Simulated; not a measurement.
**Trial structures of Pr4Sb: starts and ends**

Theory: DFT PBE, scalar-relativistic, plane waves, PAW, and for the lanthanide a 4f-in-core norm-conserving potential. All cells share a 660 eV cutoff and Γ-centred k meshes spaced about 0.3 Å⁻¹ or finer (0.25 for metals, 2π included). No spin polarisation in the final relaxations.

Each guess was relaxed in cell and atoms at zero pressure, within the symmetry of its start. Temperature and zero-point effects are left out. Coordination counts Pr atoms around Sb (those within 1.25 times the shortest such distance or 1.15 times the sum of covalent radii, 1.27 where that leaves under three).

| guess | made from | start group | V start (Å³/atom) | end group | V end (Å³/atom) | coordination at the end | gap on mesh (eV) | E over the lowest end (meV/atom) |
| --- | --- | --- | --- | --- | --- | --- | --- | --- |
| 1 | random cell | I4/mmm | 35.1 | I4/mmm | 37.5 | Sb 8 | 0 | 97 |
| 2 | OsCl4 type | Cmmm | 28.9 | Cmmm | 38.9 | Sb 6 | 0 | 0 |
| 3 | random cell | P4/mmm | 30.4 | P4/mmm | 38.5 | Sb 8 | 0 | 146 |
| 4 | random cell | Im-3m | 36.8 | ? | ? | ? | ? | ? |
| 5 | random cell | Fm-3m | 32.1 | Pm-3m | 43.0 | Sb 6 | 0 | 176 |
| 6 | PbF4 type | I4/mmm | 28.0 | I4/mmm | 38.6 | Sb 6 | 0 | 64 |

Guess 4 as it starts:

```cif
data_structure
_symmetry_space_group_name_H-M 'Im-3m'
_symmetry_Int_Tables_number 229
_cell_length_a 7.1687
_cell_length_b 7.1687
_cell_length_c 7.1687
_cell_angle_alpha 90.000
_cell_angle_beta 90.000
_cell_angle_gamma 90.000
_cell_volume 368.40
loop_
_atom_site_label
_atom_site_type_symbol
_atom_site_symmetry_multiplicity
_atom_site_Wyckoff_symbol
_atom_site_fract_x
_atom_site_fract_y
_atom_site_fract_z
_atom_site_occupancy
Pr1 Pr 8 c 0.25000 0.25000 0.25000 1
Sb1 Sb 2 a 0.00000 0.00000 0.00000 1
```

Task: Predict the end of this guess and its energy over the lowest end.

Result: It ends in space group Im-3m (No. 229), with a = 7.323 Å, 39.3 Å³/atom and no gap. It lies 161 meV/atom over the lowest end, above guess 3 and below guess 5. Counting Pr atoms around Sb, this end has Sb 8 and the lowest (guess 2) has Sb 6.

```cif
data_structure
_symmetry_space_group_name_H-M 'Im-3m'
_symmetry_Int_Tables_number 229
_cell_length_a 7.3233
_cell_length_b 7.3233
_cell_length_c 7.3233
_cell_angle_alpha 90.000
_cell_angle_beta 90.000
_cell_angle_gamma 90.000
_cell_volume 392.75
loop_
_atom_site_label
_atom_site_type_symbol
_atom_site_symmetry_multiplicity
_atom_site_Wyckoff_symbol
_atom_site_fract_x
_atom_site_fract_y
_atom_site_fract_z
_atom_site_occupancy
Pr1 Pr 8 c 0.25000 0.25000 0.25000 1
Sb1 Sb 2 a 0.00000 0.00000 0.00000 1
```

Energies over the elements count from the elements' standard structures at the same level, with no fitted energy shifts.

Task: Is the lowest end bound against the elements?

Result: Yes: its formation energy is −0.17 eV/atom. A negative formation energy is needed for stability but isn't enough: competing phases decide.

For metals, differences of a few meV/atom aren't resolved. These runs have no spin–orbit coupling, which can matter for Sb. Cells relaxed within their symmetry can be saddle points; a later kick test found a lower structure for Pr4Sb Cmmm. A lower structure may well exist outside this small set. Some structure types and database cells were kept out of the candidates from the start, so a known form may be missing.

The lanthanide is trivalent by construction, without f bands, f moments or other valences. The reference runs of the other elements, and any phases without the lanthanide, used 420 eV, which shifts energies against them by under 10 meV/atom. The lanthanide's reference is the lowest of its hcp, dhcp and fcc cells.

Run times: 12 of the runs behind this (PBE cell relaxation; inputs of 5 to 10 atoms) took 13 s to 10 min of wall time each (median 58 s), on one thread of Arm Neoverse V2. Launch command: `dft run input.yaml --threads 1 --pin off --max-ram 2816MiB --backend cpu --events-out ev --progress --plain --runs-dir out`. The hosts were shared, and the program was a development build.
